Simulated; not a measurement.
Computed with an electronic-structure code, DFT PBE, scalar-relativistic, plane waves, PAW. Settings: cutoff 420 eV, Γ-centred meshes spaced at most about 0.3 Å⁻¹, and about 0.25 Å⁻¹ or finer for metals (2π included), Gaussian smearing. No spin polarisation in the final relaxations.

All energies are static (0 K, no zero-point motion). All come from trial cells, and lower structures may exist.

Question: Order these relaxed structures of LaNb₄O by energy, lowest first, with the energy over the lowest of them.
A.

```cif
data_structure
_symmetry_space_group_name_H-M 'P6/mmm'
_symmetry_Int_Tables_number 191
_cell_length_a 4.9642
_cell_length_b 4.9642
_cell_length_c 5.3824
_cell_angle_alpha 90.000
_cell_angle_beta 90.000
_cell_angle_gamma 120.000
_cell_volume 114.87
loop_
_atom_site_label
_atom_site_type_symbol
_atom_site_symmetry_multiplicity
_atom_site_Wyckoff_symbol
_atom_site_fract_x
_atom_site_fract_y
_atom_site_fract_z
_atom_site_occupancy
La1 La 1 a 0.00000 0.00000 0.00000 1
Nb1 Nb 4 h 0.33333 0.66667 0.25079 1
O1 O 1 b 0.00000 0.00000 0.50000 1
```

B.

```cif
data_structure
_symmetry_space_group_name_H-M 'P4/mmm'
_symmetry_Int_Tables_number 123
_cell_length_a 3.7297
_cell_length_b 3.7297
_cell_length_c 9.4155
_cell_angle_alpha 90.000
_cell_angle_beta 90.000
_cell_angle_gamma 90.000
_cell_volume 130.97
loop_
_atom_site_label
_atom_site_type_symbol
_atom_site_symmetry_multiplicity
_atom_site_Wyckoff_symbol
_atom_site_fract_x
_atom_site_fract_y
_atom_site_fract_z
_atom_site_occupancy
La1 La 1 c 0.50000 0.50000 0.00000 1
Nb1 Nb 4 i 0.00000 0.50000 0.63841 1
O1 O 1 a 0.00000 0.00000 0.00000 1
```

C.

```cif
data_structure
_symmetry_space_group_name_H-M 'P4/mmm'
_symmetry_Int_Tables_number 123
_cell_length_a 3.7729
_cell_length_b 3.7729
_cell_length_c 8.8786
_cell_angle_alpha 90.000
_cell_angle_beta 90.000
_cell_angle_gamma 90.000
_cell_volume 126.38
loop_
_atom_site_label
_atom_site_type_symbol
_atom_site_symmetry_multiplicity
_atom_site_Wyckoff_symbol
_atom_site_fract_x
_atom_site_fract_y
_atom_site_fract_z
_atom_site_occupancy
La1 La 1 d 0.50000 0.50000 0.50000 1
Nb1 Nb 2 g 0.00000 0.00000 0.77755 1
Nb2 Nb 2 h 0.50000 0.50000 0.15662 1
O1 O 1 a 0.00000 0.00000 0.00000 1
```

D.

```cif
data_structure
_symmetry_space_group_name_H-M 'P4/mmm'
_symmetry_Int_Tables_number 123
_cell_length_a 3.9482
_cell_length_b 3.9482
_cell_length_c 7.9616
_cell_angle_alpha 90.000
_cell_angle_beta 90.000
_cell_angle_gamma 90.000
_cell_volume 124.11
loop_
_atom_site_label
_atom_site_type_symbol
_atom_site_symmetry_multiplicity
_atom_site_Wyckoff_symbol
_atom_site_fract_x
_atom_site_fract_y
_atom_site_fract_z
_atom_site_occupancy
La1 La 1 a 0.00000 0.00000 0.00000 1
Nb1 Nb 4 i 0.50000 0.00000 0.66556 1
O1 O 1 d 0.50000 0.50000 0.50000 1
```

Answer: B (0 meV/atom), D (116 meV/atom), C (146 meV/atom), A (410 meV/atom). Forms: B P4/mmm; D P4/mmm; C P4/mmm; A P6/mmm. Counting La or Nb atoms around O (for each partner element, those within 1.25 times its shortest distance or 1.15 times the sum of covalent radii, where it is the nearest in units of that sum or under 1.3): B has O 4; D has O 8; C has O 2; A has O 2. Even the lowest lies +0.11 eV/atom against the elements.

A magnetic state wasn't ruled out in cells without spin, among them P4/mmm at 21.8 Å³/atom, P4/mmm at 20.7 Å³/atom, P4/mmm at 21.1 Å³/atom, P6/mmm. Cells relaxed within their symmetry can be saddle points. Some candidate types were left out of the draw beforehand, so a known form may be missing.

Run times: 4 of the runs behind this (PBE cell relaxation; inputs of 6 atoms) needed 89 s to 2.1 min of wall time each, on one thread of Arm Neoverse V2. Launch command: `dft run input.yaml --threads 1 --pin off --max-ram 2560MiB --backend cpu --events-out ev --progress --plain --runs-dir out`. The hosts were shared with other jobs. The program was a development build.
